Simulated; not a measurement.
Relaxed sheet of Sc$_{2}$CO$_{2}$ (a trial structure of the M2XT2 hcp type), cell area A = 9.724 Å²:

```
CELL_PARAMETERS angstrom
3.35082 0.00000 0.00000
-1.67541 2.90190 0.00000
0.00000 0.00000 34.00000
ATOMIC_POSITIONS crystal
Sc 0.33333 0.66667 0.53848
Sc 0.66667 0.33333 0.46152
C 0.00000 0.00000 0.50000
O 0.00000 0.00000 0.56007
O 0.00000 0.00000 0.43993
```

Theory: DFT PBE+D3(BJ), scalar-relativistic, plane waves, PAW. Cutoff 420 eV; k points 9×9×1 on the computed 5-atom cell (Γ-centred); Gaussian smearing, width 0.02 eV; no spin polarisation. No periodic images along c.

Under biaxial strain, atoms relaxed, stress positive in compression; ΔE is the free energy at this smearing, of which the stress is the derivative:

```
strain (%)  σxx (N/m)  σyy (N/m)  ΔE (meV/cell) thickness (Å)
        -2      6.240      6.240          72.92          4.133
        +2     -5.362     -5.362          67.57          4.046
```

Question: Which in-plane elastic constants follow from the stresses?

Answer: With εxx = εyy = ε the tension along x is (C11 + C12)ε. The central difference gives C11 + C12 = (6.240 − (-5.362))/0.04 = 290.1 N/m and C22 + C12 = 290.1 N/m. The layer modulus for a change of area, (C11 + C22 + 2C12)/4, is 145.0 N/m.

Question: Do the energies agree?

Answer: The second difference [ΔE(−ε) + ΔE(+ε)]/(A·ε²) = (72.92 + 67.57) meV/(9.724 Å² × 0.0004) × 16.02 N/m per eV/Å² = 578.6 N/m should equal C11 + C22 + 2C12 = 580.1 N/m; they differ by 0.3 %, so the two routes agree. The stress in compression and in tension differ in size because of the third-order constants.

Question: The unstrained thickness between the outer atoms is 4.085 Å. How does it respond?

Answer: d ln t/dε = (4.046 − 4.133)/(4.085 × 0.04) = -0.53: the sheet thins as it is stretched, as its bonds turn towards the plane.

Question: The gap on the k mesh is 2.134 eV at −2 %, 2.134 eV unstrained and 2.063 eV at +2 %. What is its slope?

Answer: On the stretched side -35 meV a percent, on the compressed side 0 meV a percent. The slopes differ in sign or size, which suggests that different band extrema set the gap on the two sides.

The sheet resists biaxial strain strongly, with C11 + C12 = 290.1 N/m, as expected of a continuous network of polar Sc–C and Sc–O bonds. It is stiffer in compression than in tension because short-range repulsion rises faster than bonding weakens on stretching. Thinning relieves part of the in-plane strain by letting bond angles change along with bond lengths.

The gap is notable because two Sc atoms supply too few valence electrons to complete the octets of both oxygen and carbon. With oxygen taken as O²⁻, carbon is left formally near C²⁻. Since each carbon lies between two oxygens on a common normal, its out-of-plane p orbital is probably the one left largely empty, pushed up by the oxygen lone pairs, which would allow a gap without a full carbon shell.

Equal biaxial strain cannot separate C11 from C12, so neither Young's modulus nor the in-plane Poisson ratio follows, and stability against a polar displacement of carbon remains untested.

Wall-clock times with 5 atoms in the input, where recorded: PBE+D3(BJ) cell relaxation, 9.2 s; PBE+D3(BJ) relaxation (5 runs), 30 to 38 s each. They ran on one thread (processor not recorded). The times give a sense of scale, and aren't a controlled comparison. The program was a development build.
